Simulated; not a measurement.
**LaAg (CsCl type): zero-pressure volume and bulk modulus with RPBE + D4**

An exercise on one series of results from a longer session: the logs are not shown, and one member is left open.

Program: an electronic-structure code. Level of theory: DFT RPBE + D4, scalar-relativistic, plane waves, PAW. These are calculated values, not measurements.

1 further run of the same task is left out (it didn't finish).

### Starting point

Symmetry: Pm-3m, No. 221, cubic system. Conventional cell: a = 3.760 Å, b = 3.760 Å, c = 3.760 Å, α = 90.00°, β = 90.00°, γ = 90.00°. La (site symmetry m-3m) has 8 Ag at 3.26 Å as nearest neighbours. Ag (site symmetry m-3m) is surrounded by 8 La at 3.26 Å.

Structure file:

```cif
data_structure
_symmetry_space_group_name_H-M 'Pm-3m'
_symmetry_Int_Tables_number 221
_cell_length_a 3.7600
_cell_length_b 3.7600
_cell_length_c 3.7600
_cell_angle_alpha 90.000
_cell_angle_beta 90.000
_cell_angle_gamma 90.000
_cell_volume 53.16
loop_
_atom_site_label
_atom_site_type_symbol
_atom_site_symmetry_multiplicity
_atom_site_Wyckoff_symbol
_atom_site_fract_x
_atom_site_fract_y
_atom_site_fract_z
_atom_site_occupancy
La1 La 1 a 0.00000 0.00000 0.00000 1
Ag1 Ag 1 b 0.50000 0.50000 0.50000 1
```

An earlier run on this cell at PBE gave 3.08 GPa at 26.579 Å³/atom (8×8×8 mesh), no gap. The cell is compressed at this level.

The first run:

input.yaml reads:

```yaml
crystal:
  lattice:
    - [3.7600005659, 0.0, 0.0]
    - [0.0, 3.7600005659, 0.0]
    - [0.0, 0.0, 3.7600005659]
  atoms:
    - { symbol: La, position: [0.0, 0.0, 0.0] }
    - { symbol: Ag, position: [0.5, 0.5, 0.5] }
basis:
  ecutwfc: 420
  ecutrho_ratio: 4
kpoints:
  mp_grid: { grid: [8, 8, 8] }
hamiltonian:
  xc: rpbe
  dispersion: d4
scf:
  occupations: { method: gaussian, width: 0.05 }
output:
  forces: true
  stress: true
  eigenvalues: true
```

Run with:

```console
$ dft run input.yaml --threads 4 --pin off --max-ram 6144MiB --backend cpu --events-out ev --progress --plain --runs-dir out
```

Among the steps run: At the given cell; Stepping to 26.832 Å³/atom; Stepping to 27.265 Å³/atom; Volume × 0.98 of the new zero; Volume × 1.02 of the new zero; Volume × 0.96 of the new zero; Volume × 1.04 of the new zero.

One table of the session follows, with a row left open; its other results are not shown here.

It belongs to the step «Energy and pressure against volume». 

```
volume (Å³/atom)  energy (meV/atom)  pressure (GPa)
          26.175               7.76            2.37
          26.720                  ?               ?
          27.265               0.00            0.00
          27.810               1.75           -1.01
          28.356               6.77           -1.92
```

Q: Estimate the row for volume (Å³/atom) = 26.720 from the others.

Worked estimate for «energy (meV/atom)». A straight line through the neighbours (26.175, 7.76) and (27.265, 0.00) gives 7.76 + (0.00 − 7.76) × (26.720 − 26.175) / (27.265 − 26.175) = 3.88; a parabola fitted to 3 rows on both sides gives 2.00.

**Answer.** energy (meV/atom): 1.87; pressure (GPa): 1.12. In «energy (meV/atom)» the line misses by +2.01 and the parabola by +0.13.

Run times: 8 of the runs behind this (inputs of 2 atoms) needed 0.72 to 0.85 s of wall time each (median 0.82 s), on 4 threads of Arm Neoverse V1. For example: PBE single point, 0.72 s. The hosts were shared, and the program was a development build.
